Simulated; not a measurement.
**LaC₂ in the CaC2-type structure**

The computed numbers are results of PBE, scalar-relativistic (no spin polarisation) in a plane-wave PAW code at 420 eV, 12×12×12 k-mesh, Gaussian smearing of 0.05 eV. The datasets are the program's generated set soft_2.

```yaml
crystal:
  lattice:
    - [-1.97641, 1.97641, 3.28562]
    - [1.97641, -1.97641, 3.28562]
    - [1.97641, 1.97641, -3.28562]
  atoms:
    - { symbol: La, position: [0.00000, 0.00000, 0.00000] }
    - { symbol: C, position: [0.40145, 0.40145, 0.00000] }
    - { symbol: C, position: [0.59855, 0.59855, 0.00000] }
```

The start was a prototype's sites filled with these elements; the Crystallography Open Database holds the compound in this structure.

Path: Γ–X–P–N–Γ–M–S | S0–Γ | X–R | G–M, with Γ = (0.000, 0.000, 0.000), X = (0.000, 0.000, 0.500), P = (0.250, 0.250, 0.250), N = (0.000, 0.500, 0.000), M = (0.500, 0.500, -0.500), S = (0.340, 0.660, -0.340), S0 = (-0.340, 0.340, 0.340), R = (-0.181, 0.181, 0.500), G = (0.500, 0.500, -0.181) in reciprocal vectors of the calculation's cell.

Task: Is it a metal or an insulator, and if it has a gap, where are the band edges on this path?

Result: A metal: bands cross the Fermi level.

Bands as a text map, energy in eV from the Fermi level (dashes), each leg drawn with the same width:
```
  3.71 | *  **              **         ***       *  * *              * **    
  3.43 |   *                ***   **  ** *        ****   **          ** *    
  3.14 |* **  *            ** **    *** *            ***   *    ***** **     
  2.86 |***    *****    ****   *********         **** ********** ********    
  2.57 |*****************************************     ****************   ****
  2.29 |*********************************************************************
  2.00 | ** *******************   ** *** *    ****   **  *  *********    **  
  1.71 |*  **    *             *    *   *        ****  *  **       ***       
  1.43 |   *      *         *** *                 ****  *             * *    
  1.14 |  *        *       * * * *     *          **                   *     
  0.86 | *                 ** * * *              *   **  *             *     
  0.57 |* *         *     *    * * ****                *  **                 
  0.29 |             *   *      * *   *         *     * *             * *    
  0.00 |**-------------**--------*****-*-------*-------*****-------------*---
 -0.29 | *            **                *     *          *           *       
 -0.57 |  *          *                   *****                     **     ***
 -0.86 |            *                                                        
 -1.14 |   *                                                      *          
 -1.43 |           *                                             *           
 -1.71 |    *     *                                             *            
 -2.00 |     ** **                                            **             
 -2.29 |       *     **********         **                  **               
 -2.57 |           **          *       *  *                                  
 -2.86 |          *                        *******                     ******
 -3.14 |*** ******              *   ***           ***     *************      
 -3.43 | * *  *** *****          ***  ********       *   *  ***          ****
 -3.71 |     ********* **        *           ***      ***   ************* *  
 -4.00 |  ***            *      *    *         ***      *        **      *   
        Γ      X      P      N      Γ      M      SS       ΓX      RG       M
```

With 19 valence electrons in the calculation's cell and no magnetic order, the bands, two electrons each, can't all be full or empty: band theory demands a metal. (Only strong correlation, outside this picture, could make a Mott insulator of it.)

No spin–orbit coupling, a notable omission for heavy elements. Spin polarisation wasn't tried.

A run of the PBE single point behind this (3 atoms in its input) took 33 s on 2 threads of Intel Xeon Platinum 8175M (Skylake/Cascade Lake), with a peak memory of 0.62 GiB. Command: `dft run input.yaml --threads 2 --pin off --max-ram 3072MiB --backend cpu --events-out ev --progress --plain --runs-dir out`. The host was shared, and the program was a development build.
